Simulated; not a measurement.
Level of theory: DFT, PBE, scalar-relativistic, collinear spin; plane waves to 420 eV with PAW datasets, 10×10×5 k-mesh, Gaussian smearing of 0.05 eV; PAW files: the program's generated set soft_2.

A crystal of composition XMn2Ge2, relaxed at this level of theory, gives this pattern between 10° and 80°.

Cu Kα1 powder pattern (kinematic, no thermal factors).
```
2θ (°)  relative intensity
 16.27                   8
 23.96                  12
 32.04                  34
 32.89                   7
 33.52                 100
 36.13                  98
 45.94                  54
 46.57                   4
 47.67                  45
 49.05                   3
 52.46                   4
 57.65                   5
 58.05                  42
 60.85                  16
 64.34                   2
 66.99                  17
 68.36                  30
 68.97                   8
 69.47                   1
 76.20                   6
 76.67                   2
 77.03                   9
 78.08                   6
 78.55                  19
```

Question: Which lattice and cell does the pattern come from?

Answer: Tetragonal, space group I4/mmm (No. 139), a = 3.948 Å, b = 3.948 Å, c = 10.884 Å, α = 90.00°, β = 90.00°, γ = 90.00°. The line positions fix the lattice at most, not the space group, and lines under 1 % of the strongest aren't listed; this is the group of the computed cell.

A compound XMn2Ge2 has these computed properties.

| Property | Result |
| --- | --- |
| Band gap | zero (metallic) |
| Density of states at the Fermi level | about 0.6 states/(eV·atom) |
| Magnetic state | antiferromagnetic |
| Site spin moments | Mn 2.17, -2.17; Ge -0.07, 0.07 μB |
| Spin moment of the cell | 0.00 μB |
| f electrons (orthogonalised atomic orbitals) | X 13.71 |
| Formation energy from the elements (0 K, uncorrected) | -0.38 eV/atom |

Sites: X on 2a, Mn on 4d, Ge on 4e.

Question: Which element is X?
A. Lu
B. Er
C. Tm
D. Yb

Answer: D. X is Yb, so the compound is YbMn2Ge2.

The start was a prototype's sites filled with these elements; the Crystallography Open Database holds the compound in this structure.

Without a U the 4f levels of Yb lie too near the Fermi level, so their share of the states there, and what hangs on it, is overstated. For elements this heavy, spin–orbit coupling would shift levels and gaps; it isn't included here. The run wasn't fully tested for a lower electronic state. Site moments are of spin, integrated over atomic spheres. The relaxed cell is 5 % smaller in volume than the cell of this structure in the Crystallography Open Database (17.89 Å³/atom, 2000).

Cost: the run behind this (10 atoms in its input, 2 SCF iterations) took 6.4 min on 4 threads of Arm Neoverse V2, with a peak memory of 5.2 GiB. Command: `dft run input.yaml --threads 4 --pin off --max-ram 7168MiB --backend cpu --events-out ev --progress --plain --runs-dir out`. The host was shared, so the time is rough. The program was a development build.
